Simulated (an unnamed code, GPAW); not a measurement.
C: GLLB-SC, run from Python

These are simulated results from GPAW 26.7.0, not measurements. The cell was built from a prototype and was relaxed with r2SCAN in plane waves (unnamed code). Not every such cell is a known phase. All runs are without spin polarisation.

The symmetry is P6_3/mmc (No. 194, hexagonal); conventional cell a = 2.510 Å, c = 8.280 Å, 5.65 Å³ an atom. C is surrounded by 4 C at 1.54 Å; C is surrounded by 4 C at 1.54–1.57 Å.

GLLB-SC is a model potential. Its fundamental gap is the Kohn-Sham gap plus a derivative discontinuity, which the script evaluates at the band edges among the listed k points. Its total energy isn't variational and serves nothing here.

Input script:

```python
import json
from ase import Atoms
from gpaw import GPAW, PW, FermiDirac

atoms = Atoms(['C', 'C', 'C', 'C', 'C', 'C', 'C', 'C'],
              cell=[[2.509843, -0.0, 0.0], [-1.254922, 2.173588, 0.0], [0.0, 0.0, 8.280249]],
              scaled_positions=[[0.0, -0.0, 0.000814], [0.333333, 0.666667, 0.249248], [-0.0, 0.0, 0.500814], [0.666667, 0.333333, 0.749248], [-0.0, -0.0, 0.186686], [0.333333, 0.666667, 0.438252], [0.0, 0.0, 0.686686], [0.666667, 0.333333, 0.938252]],
              pbc=True)
calc = GPAW(mode=PW(400), xc='GLLBSC', kpts={'size': (9, 9, 2), 'gamma': True},
            occupations=FermiDirac(0.02), maxiter=100, legacy_gpaw=True, txt='gpaw.txt')
atoms.calc = calc
res = {'energy': atoms.get_potential_energy(force_consistent=True)}
res['electrons'] = calc.get_number_of_electrons()
res['k'] = calc.get_ibz_k_points().tolist()
res['levels'] = [calc.get_eigenvalues(kpt=i).tolist() for i in range(len(res['k']))]
points = [[0.0, 0.0, 0.0], [0.5, 0.0, 0.0], [0.333333, 0.333333, 0.0], [0.0, 0.0, 0.5], [0.5, 0.0, 0.5], [0.333333, 0.333333, 0.5], [0.0, 0.408854, 0.0]]
bands = calc.fixed_density(kpts=points, symmetry='off', nbands=round(res['electrons']) // 2 + 6, convergence={'bands': -2}, txt='bands.txt')
res['points'] = [bands.get_eigenvalues(kpt=i).tolist() for i in range(len(points))]
homo, lumo = bands.get_homo_lumo()
potential = calc.hamiltonian.xc.response.calculate_discontinuity_potential(homo, lumo)
res['discontinuity'] = bands.hamiltonian.xc.response.calculate_discontinuity(potential)
json.dump(res, open('results.json', 'w'))
print('free energy (eV):', round(res['energy'], 5))
```

Command: `python run.py`.

The log gpaw.txt, trimmed of paths, versions and times, then the last line on the terminal. An iter line gives the energy in eV and the logarithms of the changes of orbitals (plane waves alone) and density (c: converged):

```
___ ___ ___ _ _ _
 |   |   |_  | | | |

 | | | | | . | | | |

 |__ |  _|___|_____|  26.7.0
 |___|_|

Input parameters:
  kpts: {gamma: True,
         size: (9, 9, 2)}
  maxiter: 100
  mode: {ecut: 400.0,
         name: pw}
  occupations: {fixmagmom: False,
                name: fermi-dirac,
                width: 0.02}
  xc: GLLBSC

System changes: positions, numbers, cell, pbc, initial_charges, initial_magmoms

Initialize ...

species:
  C:
    name:    Carbon
    Z:       6.0
    valence: 4
    core:    2
    charge:  0.0  # [|e|]
    compensation charges:
      type: gauss
      rc: 0.20  # [Å]
      lmax: 2
    cutoffs:
      filter: 1.14  # [Å]
      core: 1.14  # [Å]
    projectors
    | kind |    occ | energy [eV] | rcut [Å] |

    |------|--------|-------------|----------|

    |   2s |  2.000 |     -16.165 |    0.635 |

    |   2p |  2.000 |      -7.173 |    0.635 |

    |    s |        |      11.046 |    0.635 |

    |    p |        |      20.038 |    0.635 |

    |    d |        |       0.000 |    0.635 |

    Using partial waves for C as LCAO basis

Reference energy: -8182.270468  # eV

Spin-paired calculation

Convergence criteria:
 Maximum [total energy] change in last 3 cyles: 0.0005 eV / valence electron
 Maximum integral of absolute [dens]ity change: 0.0001 electrons / valence electron
 Maximum integral of absolute [eigenst]ate change: 4e-08 eV^2 / valence electron
 Maximum number of scf [iter]ations: 100
 (Square brackets indicate name in SCF output, whereas a 'c' in
 the SCF output indicates the quantity has converged.)

Symmetries present (total): 1

  ( 1  0  0)
  ( 0  1  0)
  ( 0  0  1)

162 k-points: 9 x 9 x 2 Monkhorst-Pack grid + [0.000000,0.000000,1/4]
82 k-points in the irreducible part of the Brillouin zone
       k-points in crystal coordinates                weights
   0:     0.00000000    0.00000000    0.00000000          1/162
   1:     0.00000000    0.00000000    0.50000000          1/162
   2:     0.00000000    0.11111111    0.00000000          2/162
   3:     0.00000000    0.11111111    0.50000000          2/162
   4:     0.00000000    0.22222222    0.00000000          2/162
   5:     0.00000000    0.22222222    0.50000000          2/162
   6:     0.00000000    0.33333333    0.00000000          2/162
   7:     0.00000000    0.33333333    0.50000000          2/162
   8:     0.00000000    0.44444444    0.00000000          2/162
   9:     0.00000000    0.44444444    0.50000000          2/162
          ...
  81:     0.44444444    0.44444444    0.50000000          2/162

Wave functions: Plane wave expansion
  Cutoff energy: 400.000 eV
  Number of coefficients (min, max): 777, 840
  Pulay-stress correction: 0.000000 eV/Ang^3 (de/decut=0.000000)
  Using FFTW library
  ScaLapack parameters: grid=1x1, blocksize=None
  Wavefunction extrapolation:
    Improved wavefunction reuse through dual PAW basis

Occupation numbers: Fermi-Dirac:
  width: 0.0200  # eV

Eigensolver
   Davidson(niter=2)

Densities:
  Coarse grid: 12*12*40 grid
  Fine grid: 24*24*80 grid
  Total Charge: 0.000000

Density mixing:
  Method: separate
  Backend: msr1
  Linear mixing parameter: 0.05
  old densities: 10
  Width of damping distribution: 1.1
  Damping of long wavelength oscillations: 20

Hamiltonian:
  XC and Coulomb potentials evaluated on a 24*24*80 grid
  Using the GLLBSC Exchange-Correlation functional
  External potential:
    NoExternalPotential

XC parameters: GLLBSC functional being used consists of
  -----------------------------------------------------------------------
  | Weight | Module     | Description                                   |

  -----------------------------------------------------------------------
  |  1.000 | SCREENING  | GGA_X_PBE_SOL with 2 nearest neighbor stencil |

  |  1.000 | RESPONSE   | eps=0.0500 eV                                 |

  |  1.000 | XC         | GGA_C_PBE_SOL with 2 nearest neighbor stencil |

  -----------------------------------------------------------------------

Total number of cores used: 1

Number of atoms: 8
Number of atomic orbitals: 32
Number of bands in calculation: 24
Number of valence electrons: 32
Bands to converge: occupied

... initialized

Initializing position-dependent things.

Density initialized from atomic densities
Creating initial wave functions:
  24 bands from LCAO basis set
Positions:
   0 C      0.000000    0.000000    0.006740    ( 0.0000,  0.0000,  0.0000)
   1 C     -0.000002    1.449059    2.063836    ( 0.0000,  0.0000,  0.0000)
   2 C      0.000000    0.000000    4.146865    ( 0.0000,  0.0000,  0.0000)
   3 C      1.254923    0.724529    6.203960    ( 0.0000,  0.0000,  0.0000)
   4 C      0.000000    0.000000    1.545807    ( 0.0000,  0.0000,  0.0000)
   5 C     -0.000002    1.449059    3.628836    ( 0.0000,  0.0000,  0.0000)
   6 C      0.000000    0.000000    5.685931    ( 0.0000,  0.0000,  0.0000)
   7 C      1.254923    0.724529    7.768960    ( 0.0000,  0.0000,  0.0000)

Unit cell:
           periodic     x           y           z      points  spacing
  1. axis:    yes    2.509843   -0.000000    0.000000    12     0.1811
  2. axis:    yes   -1.254922    2.173588    0.000000    12     0.1811
  3. axis:    yes    0.000000    0.000000    8.280249    40     0.2070

  Lengths:   2.509843   2.509843   8.280249
  Angles:   90.000000  90.000000 120.000008

Effective grid spacing dv^(1/3) = 0.1987

iter:   1   -74.361783
iter:   2   -78.460494   -1.23  -0.85
iter:   3   -76.012858   -1.50  -0.83
iter:   4   -76.715966   -1.23  -1.22
iter:   5   -76.445652   -3.10  -1.11
iter:   6   -76.152216   -1.79  -1.20
iter:   7   -76.060840   -3.67  -2.10
iter:   8   -76.069734   -4.59  -2.51
iter:   9   -76.075021c  -5.16  -3.04
iter:  10   -76.075601c  -6.70  -3.88
iter:  11   -76.075990c  -7.70c -4.45c

Converged after 11 iterations.

Energy contributions relative to reference atoms: (reference = -8182.270468)

Kinetic:        +69.307493
Potential:      -65.679834
External:        +0.000000
XC:             -79.756236
Entropy (-ST):   -0.000000
Local:           +0.052586
SIC:             +0.000000
--------------------------
Free energy:    -76.075990
Extrapolated:   -76.075990

GLLBSC response reference energy: 11.52687 eV (from HOMO)

Showing only first 2 kpts
 Kpt  Band  Eigenvalues  Occupancy
  0    14     11.52713    2.00000
  0    15     11.52747    2.00000
  0    16     16.99460    0.00000
  0    17     16.99482    0.00000

  1    14     10.86666    2.00000
  1    15     10.86666    2.00000
  1    16     17.77201    0.00000
  1    17     17.77201    0.00000

Fermi level: 12.73332

Gap: 4.527 eV
Transition (v -> c):
  (s=0, k=0, n=15, [0.00, 0.00, 0.00]) -> (s=0, k=64, n=16, [0.44, -0.44, 0.00])
Direct/indirect transitions are different
Direct gap: 5.467 eV
Transition at: (s=0, k=0, n=15, [0.00, 0.00, 0.00])

free energy (eV): -76.07599
```

The gap in the log is over the mesh alone; results.json adds the listed points. GLLB-SC gives a gap of 5.87 eV (4.511 eV Kohn-Sham over the listed points plus 1.362 eV discontinuity). On the same cell, plane-wave PBE (unnamed code, 12×12×4 k points and the special points) gives a gap of 4.57 eV and r2SCAN a gap of 4.80 eV; on shared hosts these took about 3.7 and 8.9 core-seconds on the 8-atom cell. Semilocal gaps usually lie below measured ones.
